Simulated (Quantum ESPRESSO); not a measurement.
# ZnO (P6_3mc): phonons against volume, part 5 of 9

Which modes of ZnO drive its thermal expansion?

Quantum ESPRESSO 7.5; DFT LDA, scalar-relativistic, plane waves, GBRV ultrasoft pseudopotentials.

So far. Step 4 (Ground state at this cell): On a basis chosen for the relaxed cell the pressure is 0.13 GPa, small enough for phonons. Step 5 (Born charges and dielectric tensor): The Born charges sum to zero within 0.017 e; the rest is removed before use. Acoustic frequencies in this log differ from zero by the error of the sum rule, which ph.x does not impose.

## Step 6: A displaced supercell

One atom (for the harmonic constants) or a pair of atoms (for the cubic ones) is moved by a few hundredths of an ångström; the forces on all atoms give a column of force constants. The threshold is tight because the forces are small.

System of this step: ZnO. The cell holds 32 atoms: 16 Zn and 16 O. Cell: a = 6.379 Å, b = 6.379 Å, c = 10.313 Å, α = 90.0°, β = 90.0°, γ = 120.0°. It derives from ZnO, repeated 2×2×2.

disp-00001.in reads:

```
 &control
    calculation='scf',
    prefix='x',
    outdir='./tmp',
    pseudo_dir='./pseudo',
    tprnfor=.true.,
    disk_io='none',
 /
 &system
    ibrav=0,
    nat=32,
    ntyp=2,
    ecutwfc=45.0,
    ecutrho=270.0,
    occupations='fixed',
    nbnd=210,
 /
 &electrons
    conv_thr=1.0d-11,
    mixing_beta=0.7,
    electron_maxstep=100,
 /
ATOMIC_SPECIES
 Zn     65.3800  Zn.upf
 O      15.9990  O.upf
CELL_PARAMETERS angstrom
     6.378953984    0.000000000    0.000000000
    -3.189476992    5.524336200    0.000000000
     0.000000000    0.000000000   10.312620578
ATOMIC_POSITIONS crystal
 Zn     0.168316008   0.333333333   0.251797596
 Zn     0.666666667   0.333333333   0.250148255
 Zn     0.166666667   0.833333333   0.250148255
 Zn     0.666666667   0.833333333   0.250148255
 Zn     0.166666667   0.333333333   0.750148255
 Zn     0.666666667   0.333333333   0.750148255
 Zn     0.166666667   0.833333333   0.750148255
 Zn     0.666666667   0.833333333   0.750148255
 Zn     0.333333333   0.166666667   0.000148255
 Zn     0.833333333   0.166666667   0.000148255
 Zn     0.333333333   0.666666667   0.000148255
 Zn     0.833333333   0.666666667   0.000148255
 Zn     0.333333333   0.166666667   0.500148255
 Zn     0.833333333   0.166666667   0.500148255
 Zn     0.333333333   0.666666667   0.500148255
 Zn     0.833333333   0.666666667   0.500148255
 O      0.333333333   0.166666667   0.189356745
 O      0.833333333   0.166666667   0.189356745
 O      0.333333333   0.666666667   0.189356745
 O      0.833333333   0.666666667   0.189356745
 O      0.333333333   0.166666667   0.689356745
 O      0.833333333   0.166666667   0.689356745
 O      0.333333333   0.666666667   0.689356745
 O      0.833333333   0.666666667   0.689356745
 O      0.166666667   0.333333333   0.439356745
 O      0.666666667   0.333333333   0.439356745
 O      0.166666667   0.833333333   0.439356745
 O      0.666666667   0.833333333   0.439356745
 O      0.166666667   0.333333333   0.939356745
 O      0.666666667   0.333333333   0.939356745
 O      0.166666667   0.833333333   0.939356745
 O      0.666666667   0.833333333   0.939356745
K_POINTS automatic
 4 4 2 0 0 0
```

Launch:

```bash
$ OMP_NUM_THREADS=1 mpirun -n 2 pw.x -nk 2 -in disp-00001.in > disp-00001.out
```

The program printed:

```text
[banner, memory and clock lines left out]
Program PWSCF v.7.5

     G-vector sticks info

     bravais-lattice index     =            0
     lattice parameter (alat)  =      12.0545  a.u.
     unit-cell volume          =    2452.4220 (a.u.)^3
     number of atoms/cell      =           32
     number of atomic types    =            2
     number of electrons       =       416.00
     number of Kohn-Sham states=          210
     kinetic-energy cutoff     =      45.0000  Ry
     charge density cutoff     =     270.0000  Ry
     scf convergence threshold =      1.0E-11
     mixing beta               =       0.7000
     number of iterations used =            8  plain     mixing
     Exchange-correlation= SLA  PZ   NOGX NOGC
                           (   1   1   0   0   0   0   0)

     celldm(1)=  12.054476  celldm(2)=   0.000000  celldm(3)=   0.000000
     celldm(4)=   0.000000  celldm(5)=   0.000000  celldm(6)=   0.000000

     crystal axes: (cart. coord. in units of alat)
               a(1) = (   1.000000   0.000000   0.000000 )
               a(2) = (  -0.500000   0.866025   0.000000 )
               a(3) = (   0.000000   0.000000   1.616663 )

     reciprocal axes: (cart. coord. in units 2 pi/alat)
               b(1) = (  1.000000  0.577350 -0.000000 )
               b(2) = (  0.000000  1.154701  0.000000 )
               b(3) = (  0.000000 -0.000000  0.618558 )

     PseudoPot. # 1 for Zn read from file:
     ./pseudo/Zn.upf
     Pseudo is Ultrasoft, Zval = 20.0
     Using radial grid of  943 points,  6 beta functions with:
                l(1) =   0
                l(2) =   0
                l(3) =   1
                l(4) =   1
                l(5) =   2
                l(6) =   2
     Q(r) pseudized with  8 coefficients,  rinner =    1.100   1.100   1.100
                                                       1.100   1.100

     PseudoPot. # 2 for O  read from file:
     ./pseudo/O.upf
     Pseudo is Ultrasoft + core correction, Zval =  6.0
     Using radial grid of  737 points,  5 beta functions with:
                l(1) =   0
                l(2) =   0
                l(3) =   1
                l(4) =   1
                l(5) =   2
     Q(r) pseudized with  8 coefficients,  rinner =    0.900   0.900   0.900
                                                       0.900   0.900

     atomic species   valence    mass     pseudopotential
     Zn               20.00    65.38000     Zn( 1.00)
     O                 6.00    15.99900     O ( 1.00)

     No symmetry found

   Cartesian axes

     site n.     atom                  positions (alat units)
         1        Zn     tau(   1) = (   0.0016493   0.2886751   0.4070719  )
         2        Zn     tau(   2) = (   0.5000000   0.2886751   0.4044055  )
         3        Zn     tau(   3) = (  -0.2500000   0.7216878   0.4044055  )
         4        Zn     tau(   4) = (   0.2500000   0.7216878   0.4044055  )
         5        Zn     tau(   5) = (   0.0000000   0.2886751   1.2127371  )
         6        Zn     tau(   6) = (   0.5000000   0.2886751   1.2127371  )
         7        Zn     tau(   7) = (  -0.2500000   0.7216878   1.2127371  )
         8        Zn     tau(   8) = (   0.2500000   0.7216878   1.2127371  )
         9        Zn     tau(   9) = (   0.2500000   0.1443376   0.0002397  )
        10        Zn     tau(  10) = (   0.7500000   0.1443376   0.0002397  )
        11        Zn     tau(  11) = (  -0.0000000   0.5773503   0.0002397  )
        12        Zn     tau(  12) = (   0.5000000   0.5773503   0.0002397  )
        13        Zn     tau(  13) = (   0.2500000   0.1443376   0.8085713  )
        14        Zn     tau(  14) = (   0.7500000   0.1443376   0.8085713  )
        15        Zn     tau(  15) = (  -0.0000000   0.5773503   0.8085713  )
        16        Zn     tau(  16) = (   0.5000000   0.5773503   0.8085713  )
        17        O      tau(  17) = (   0.2500000   0.1443376   0.3061261  )
        18        O      tau(  18) = (   0.7500000   0.1443376   0.3061261  )
        19        O      tau(  19) = (  -0.0000000   0.5773503   0.3061261  )
        20        O      tau(  20) = (   0.5000000   0.5773503   0.3061261  )
        21        O      tau(  21) = (   0.2500000   0.1443376   1.1144577  )
        22        O      tau(  22) = (   0.7500000   0.1443376   1.1144577  )
        23        O      tau(  23) = (  -0.0000000   0.5773503   1.1144577  )
        24        O      tau(  24) = (   0.5000000   0.5773503   1.1144577  )
        25        O      tau(  25) = (   0.0000000   0.2886751   0.7102919  )
        26        O      tau(  26) = (   0.5000000   0.2886751   0.7102919  )
        27        O      tau(  27) = (  -0.2500000   0.7216878   0.7102919  )
        28        O      tau(  28) = (   0.2500000   0.7216878   0.7102919  )
        29        O      tau(  29) = (   0.0000000   0.2886751   1.5186235  )
        30        O      tau(  30) = (   0.5000000   0.2886751   1.5186235  )
        31        O      tau(  31) = (  -0.2500000   0.7216878   1.5186235  )
        32        O      tau(  32) = (   0.2500000   0.7216878   1.5186235  )

     number of k points=    20
                       cart. coord. in units 2pi/alat
        k(    1) = (   0.0000000   0.0000000   0.0000000), wk =   0.0625000
        k(    2) = (   0.0000000   0.0000000  -0.3092790), wk =   0.0625000
        k(    3) = (   0.0000000   0.2886751   0.0000000), wk =   0.1250000
        k(    4) = (   0.0000000   0.2886751  -0.3092790), wk =   0.1250000
        k(    5) = (   0.0000000  -0.5773503   0.0000000), wk =   0.0625000
        k(    6) = (   0.0000000  -0.5773503  -0.3092790), wk =   0.0625000
        k(    7) = (   0.2500000   0.4330127   0.0000000), wk =   0.1250000
        k(    8) = (   0.2500000   0.4330127  -0.3092790), wk =   0.1250000
        k(    9) = (  -0.2500000   0.1443376   0.0000000), wk =   0.1250000
        k(   10) = (   0.2500000   0.1443376   0.0000000), wk =   0.1250000
        k(   11) = (  -0.2500000   0.1443376  -0.3092790), wk =   0.1250000
        k(   12) = (   0.2500000   0.1443376  -0.3092790), wk =   0.1250000
        k(   13) = (   0.5000000  -0.2886751   0.0000000), wk =   0.0625000
        k(   14) = (  -0.5000000  -0.2886751   0.0000000), wk =   0.0625000
        k(   15) = (   0.5000000  -0.2886751  -0.3092790), wk =   0.0625000
        k(   16) = (  -0.5000000  -0.2886751  -0.3092790), wk =   0.0625000
        k(   17) = (  -0.2500000   0.4330127   0.0000000), wk =   0.1250000
        k(   18) = (   0.5000000   0.0000000   0.0000000), wk =   0.1250000
        k(   19) = (  -0.2500000   0.4330127   0.3092790), wk =   0.1250000
[...]
-68.1824 -68.1770 -68.1753 -68.1752 -68.1724 -68.1721 -68.1720 -68.1719
   -68.1718 -68.1717 -68.1717 -68.1709 -68.1701 -68.1700 -68.1698 -68.1691
   -68.1690 -68.1688 -68.1681 -68.1672 -68.1661 -68.1656 -68.1653 -68.1649
   -68.1644 -68.1640 -68.1634 -68.1633 -68.1625 -68.1621 -68.1619 -68.1610
   -68.1603 -68.1591 -68.1590 -68.1583 -68.1581 -68.1561 -68.1550 -68.1546
    -9.0046  -8.6006  -8.5862  -8.2008  -8.1887  -8.1833  -8.1514  -8.0643
    -8.0487  -8.0486  -8.0474  -8.0407  -8.0296  -7.9323  -7.9260  -7.9169
     2.6368   2.6372   2.6384   2.6446   2.6460   2.6469   2.8612   2.8623
     2.8649   2.8751   2.8804   3.0188   3.0215   3.0240   3.0755   3.1515
     3.1534   3.1898   3.2273   3.2273   3.2361   3.2383   3.3650   3.3653
     3.4209   3.4243   3.4249   3.6684   3.6695   3.6723   3.6763   3.6779
     3.6819   3.7128   3.7182   3.7199   3.7218   3.7232   3.7246   3.7945
     3.7962   3.7992   3.8364   3.8386   3.8402   4.0132   4.0145   4.0164
     4.4604   4.4610   4.4853   4.4859   4.4861   4.6013   4.6014   4.6049
     4.6053   4.6522   4.6537   4.6538   4.6811   4.6818   4.6825   4.6846
[...]
9.9840  12.6613

          k = 0.0000 0.0000-0.3093 ( 12486 PWs)   bands (ev):

  -113.5245-113.5234-113.5224-113.5149-113.5104-113.5101-113.5098-113.5097
  -113.5078-113.5055-113.5031-113.5028-113.5019-113.4988-113.4982-113.4945
[...]
11.1171  11.1269

          k = 0.0000 0.2887 0.0000 ( 12512 PWs)   bands (ev):

  -113.5245-113.5234-113.5224-113.5149-113.5104-113.5101-113.5098-113.5097
  -113.5078-113.5056-113.5031-113.5029-113.5019-113.4988-113.4982-113.4945
[...]
10.9947  13.1227

          k = 0.0000 0.2887-0.3093 ( 12494 PWs)   bands (ev):

  -113.5245-113.5234-113.5224-113.5149-113.5104-113.5101-113.5098-113.5097
  -113.5078-113.5055-113.5031-113.5029-113.5019-113.4988-113.4982-113.4945
[...]
11.7023  11.7141

          k = 0.0000-0.5774 0.0000 ( 12490 PWs)   bands (ev):

  -113.5245-113.5234-113.5224-113.5149-113.5104-113.5101-113.5098-113.5097
  -113.5078-113.5055-113.5031-113.5029-113.5019-113.4988-113.4982-113.4945
[...]
12.4661  12.4664

          k = 0.0000-0.5774-0.3093 ( 12516 PWs)   bands (ev):

  -113.5245-113.5234-113.5225-113.5149-113.5104-113.5101-113.5098-113.5097
  -113.5078-113.5056-113.5031-113.5029-113.5019-113.4988-113.4982-113.4945
[...]
12.8417  12.8438

          k = 0.2500 0.4330 0.0000 ( 12511 PWs)   bands (ev):

  -113.5245-113.5234-113.5225-113.5149-113.5104-113.5101-113.5098-113.5097
  -113.5078-113.5056-113.5031-113.5029-113.5019-113.4988-113.4982-113.4945
[...]
12.0938  13.5899

          k = 0.2500 0.4330-0.3093 ( 12506 PWs)   bands (ev):

  -113.5245-113.5234-113.5224-113.5149-113.5104-113.5101-113.5098-113.5097
  -113.5078-113.5056-113.5031-113.5029-113.5019-113.4988-113.4982-113.4945
[...]
12.5555  12.5685

          k =-0.2500 0.1443 0.0000 ( 12512 PWs)   bands (ev):

[...]
10.9947  13.1240

          k = 0.2500 0.1443 0.0000 ( 12512 PWs)   bands (ev):

[...]
10.9947  13.1279

          k =-0.2500 0.1443-0.3093 ( 12494 PWs)   bands (ev):

[...]
11.7023  11.7141

          k = 0.2500 0.1443-0.3093 ( 12494 PWs)   bands (ev):

[...]
11.7022  11.7142

          k = 0.5000-0.2887 0.0000 ( 12490 PWs)   bands (ev):

[...]
12.4644  12.4681

          k =-0.5000-0.2887 0.0000 ( 12490 PWs)   bands (ev):

[...]
12.4645  12.4679

          k = 0.5000-0.2887-0.3093 ( 12516 PWs)   bands (ev):

[...]
12.8378  12.8453

          k =-0.5000-0.2887-0.3093 ( 12516 PWs)   bands (ev):

[...]
12.8405  12.8457

          k =-0.2500 0.4330 0.0000 ( 12511 PWs)   bands (ev):

  -113.5245-113.5234-113.5224-113.5149-113.5104-113.5101-113.5098-113.5097
  -113.5078-113.5056-113.5031-113.5029-113.5019-113.4988-113.4982-113.4945
[...]
12.0939  13.5905

          k = 0.5000 0.0000 0.0000 ( 12511 PWs)   bands (ev):

  -113.5245-113.5234-113.5224-113.5149-113.5104-113.5101-113.5098-113.5097
  -113.5078-113.5056-113.5031-113.5029-113.5019-113.4988-113.4982-113.4945
[...]
12.0938  13.5910

          k =-0.2500 0.4330 0.3093 ( 12506 PWs)   bands (ev):

  -113.5245-113.5234-113.5224-113.5149-113.5104-113.5101-113.5098-113.5097
  -113.5078-113.5056-113.5031-113.5029-113.5019-113.4988-113.4982-113.4945
[...]
12.5557  12.5686

          k = 0.5000 0.0000-0.3093 ( 12506 PWs)   bands (ev):

  -113.5245-113.5234-113.5224-113.5149-113.5104-113.5101-113.5098-113.5097
  -113.5078-113.5056-113.5031-113.5029-113.5019-113.4988-113.4982-113.4945
[...]
4.6788   4.6879   4.7001   4.7009   4.7089   4.7096   4.7400   4.7478
     4.8156   4.8174   4.8197   4.8203   4.8215   4.8246   4.8767   4.8802
     5.2932   5.2969   5.4949   5.5024   5.6476   5.6488   5.6508   5.6517
     5.7244   5.7300   5.7566   5.7668   6.3083   6.3100   6.3158   6.3180
     6.7501   6.7532   6.7576   6.7618   7.1218   7.1347   7.1364   7.1373
     7.1482   7.1501   7.2205   7.2299   7.2334   7.2380   7.2492   7.2554
     7.6945   7.7038   7.8535   7.8651   8.1297   8.1307   8.1399   8.1457
     8.2958   8.3010   8.3063   8.3091   8.5678   8.5752   8.6031   8.6157
    12.5556  12.5685

     highest occupied, lowest unoccupied level (ev):     9.1776    9.9840

!    total energy              =   -7897.57291682 Ry
     estimated scf accuracy    <          6.7E-12 Ry

     The total energy is the sum of the following terms:
     one-electron contribution =   -6337.46194308 Ry
     hartree contribution      =    3344.96875023 Ry
     xc contribution           =    -781.70553783 Ry
     ewald contribution        =   -4123.37418614 Ry

     convergence has been achieved in  15 iterations

     Forces acting on atoms (cartesian axes, Ry/au):

     atom    1 type  1   force =    -0.00457932    0.00007993   -0.00795305
     atom    2 type  1   force =     0.00112494   -0.00019580   -0.00066860
     atom    3 type  1   force =     0.00025250   -0.00050542   -0.00056433
     atom    4 type  1   force =    -0.00008960    0.00069939   -0.00077352
     atom    5 type  1   force =     0.00001017    0.00000015    0.00050343
     atom    6 type  1   force =    -0.00000840    0.00004679    0.00025604
     atom    7 type  1   force =    -0.00004013   -0.00001847    0.00023141
     atom    8 type  1   force =     0.00004063   -0.00002847    0.00028143
     atom    9 type  1   force =    -0.00029370    0.00017359    0.00005256
     atom   10 type  1   force =     0.00038031    0.00021449    0.00097053
     atom   11 type  1   force =     0.00000792   -0.00038931    0.00051357
     atom   12 type  1   force =    -0.00002976    0.00000042    0.00009800
     atom   13 type  1   force =     0.00080370   -0.00046149    0.00073397
     atom   14 type  1   force =    -0.00070799   -0.00041214    0.00030302
     atom   15 type  1   force =     0.00000511    0.00087259    0.00051734
     atom   16 type  1   force =    -0.00002922    0.00000016    0.00009680
[...]
atom   25 type  2   force =     0.00010369    0.00000224    0.00443385
     atom   26 type  2   force =    -0.00013679    0.00000369    0.00026654
     atom   27 type  2   force =    -0.00000984    0.00007377    0.00018659
     atom   28 type  2   force =    -0.00000294   -0.00007680    0.00034771
     atom   29 type  2   force =     0.00011568   -0.00000016   -0.00043014
     atom   30 type  2   force =    -0.00011842    0.00002104   -0.00021086
     atom   31 type  2   force =    -0.00001360    0.00006066   -0.00012164
     atom   32 type  2   force =     0.00002295   -0.00008146   -0.00030009

     Total force =     0.011327     Total SCF correction =     0.000009
     Message from routine punch:
     Nothing written, as per user request (disk_io='none')
```

The job ended after 26 min (2 MPI ranks of Arm Neoverse V2, shared host; 52 min of CPU time).

Numbers from this step:

| Property | Result |
| --- | --- |
| gap on the k-mesh | 0.8064 eV |

Force (size) by element, in eV/Å:

```
element  atoms   mean  spread (r.m.s.)  least  largest
     Zn     16  0.030            0.054  0.003    0.236
      O     16  0.022            0.031  0.004    0.114
```

The atoms with the largest values:

```
atom       x, y, z (Å)           force (eV/Å)
 Zn1  0.01, 1.84, 2.60  -0.118, 0.002, -0.204
 O25  0.00, 1.84, 4.53    0.003, 0.000, 0.114
 O18  4.78, 0.92, 1.95    0.069, 0.040, 0.037
 O19  0.00, 3.68, 1.95   0.000, -0.034, 0.020
 Zn2  3.19, 1.84, 2.58  0.029, -0.005, -0.017
Zn13  1.59, 0.92, 5.16   0.021, -0.012, 0.019
Zn10  4.78, 0.92, 0.00    0.010, 0.006, 0.025
 Zn4  1.59, 4.60, 2.58  -0.002, 0.018, -0.020
```

At this level the gap is 0.81 eV on the k-mesh of the self-consistent run, which can miss the band edges.

## Step 7: Forces on a displaced cell

One atom (for the harmonic constants) or a pair of atoms (for the cubic ones) is moved by a few hundredths of an ångström; the forces on all atoms give a column of force constants. The threshold is tight because the forces are small.

disp-00002.in, as its differences from disp-00001.in of step 6:

```diff
@@ -30,3 +30,3 @@
 ATOMIC_POSITIONS crystal
- Zn     0.168316008   0.333333333   0.251797596
+ Zn     0.165017326   0.333333333   0.248498914
  Zn     0.666666667   0.333333333   0.250148255
```

Launch:

```bash
$ OMP_NUM_THREADS=1 mpirun -n 2 pw.x -nk 2 -in disp-00002.in > disp-00002.out
```

The program printed:

```text
[banner, memory and clock lines left out]
Program PWSCF v.7.5

     G-vector sticks info

     bravais-lattice index     =            0
     lattice parameter (alat)  =      12.0545  a.u.
     unit-cell volume          =    2452.4220 (a.u.)^3
     number of atoms/cell      =           32
     number of atomic types    =            2
     number of electrons       =       416.00
     number of Kohn-Sham states=          210
     kinetic-energy cutoff     =      45.0000  Ry
[...]
atom    1 type  1   force =     0.00493839    0.00008682    0.00744389
     atom    2 type  1   force =    -0.00113049    0.00019524    0.00063249
     atom    3 type  1   force =    -0.00025049    0.00050680    0.00052782
[...]
atom   31 type  2   force =     0.00001353   -0.00006153    0.00015030
     atom   32 type  2   force =    -0.00002214    0.00008243    0.00032910

     Total force =     0.011039     Total SCF correction =     0.000008
     Message from routine punch:
     Nothing written, as per user request (disk_io='none')
[key lines of the parts left out:]
!    total energy              =   -7897.57292114 Ry
convergence has been achieved in  16 iterations
```

Run time: 27 min. Hardware: 2 MPI ranks.

[end of part 5 of 9]

[Logs are printed without paths, hosts, clocks, repeated set-up lines and the standing remarks that a program may print on its own settings, such as how far it seeks lower states.]

[Hosts, paths, dates, database ids (printed as entryN), source tags and the programs' standing remarks are cut or masked in the printed files.]

[A step with changed settings may run another functional than the one named; its input shows which.]

[Of the runs on displaced cells, only some may be shown.]
